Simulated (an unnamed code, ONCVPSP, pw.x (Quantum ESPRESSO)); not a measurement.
**What a changed setting does to a pw.x run (bcc Rh)**

Potential: optimised norm-conserving Vanderbilt (ONCV), ONCVPSP 4.0.1.1 (patched build), PBEsol; core [Ar] 3d10, reference 4s2 4p6 4d8 5s0.75 5p0.25; waves: 4s+5s: rc 1.75 bohr, ncon 3, nbas 7, qcut 9 1/bohr, 2 projectors; 4p+5p: rc 1.75 bohr, ncon 3, nbas 8, qcut 8 1/bohr, 2 projectors; 4d: rc 2.00 bohr, ncon 4, nbas 9, qcut 8.9 1/bohr, 3 projectors, debl 1.4 Ha; local part: polynomial inside 1.10 bohr (lpopt 1, dvloc0 2 Ha); core correction: Teter function, fcfact 2.25, rcfact 1.6.

The reference run (k-mesh 15³, cutoffs 70/280 Ry, Fermi–Dirac 0.01 Ry, mixing_beta 0.4, conv_thr 1e-9, no spin) gives 0.24 GPa at 13.942 Å³/atom, where all-electron LAPW gives -0.07 GPa. This run, with its own iteration cap, changes ecutrho/ecutwfc to 1, a wrong or extreme entry chosen on purpose.

```
&control
  calculation='scf', prefix='x', pseudo_dir='./', outdir='./tmp', tstress=.true., disk_io='none'
/
&system
  ibrav=0, nat=1, ntyp=1, ecutwfc=70, ecutrho=70, nbnd=17,
  occupations='smearing', smearing='fd', degauss=0.01
/
&electrons
  conv_thr=1e-09, mixing_beta=0.4, electron_maxstep=70
/
ATOMIC_SPECIES
Rh 1.0 Rh.UPF
CELL_PARAMETERS angstrom
  -1.51619489 1.51619489 1.51619489
  1.51619489 -1.51619489 1.51619489
  1.51619489 1.51619489 -1.51619489
ATOMIC_POSITIONS crystal
Rh 0.0000 0.0000 0.0000
K_POINTS automatic
15 15 15 0 0 0
```

```bash
pw.x < Rh.scf.in > Rh.scf.out
```

Q: How does the run end?

A: It stops with "set_cutoff: ecutrho <= ecutwfc?!?".

```
Error in routine set_cutoff (1):
     ecutrho <= ecutwfc?!?
```

The run took about 0.1 s on one core of a shared host (Neoverse-N1, 64 threads, 124 GiB, load 51).

The version of Quantum ESPRESSO was 7.5.
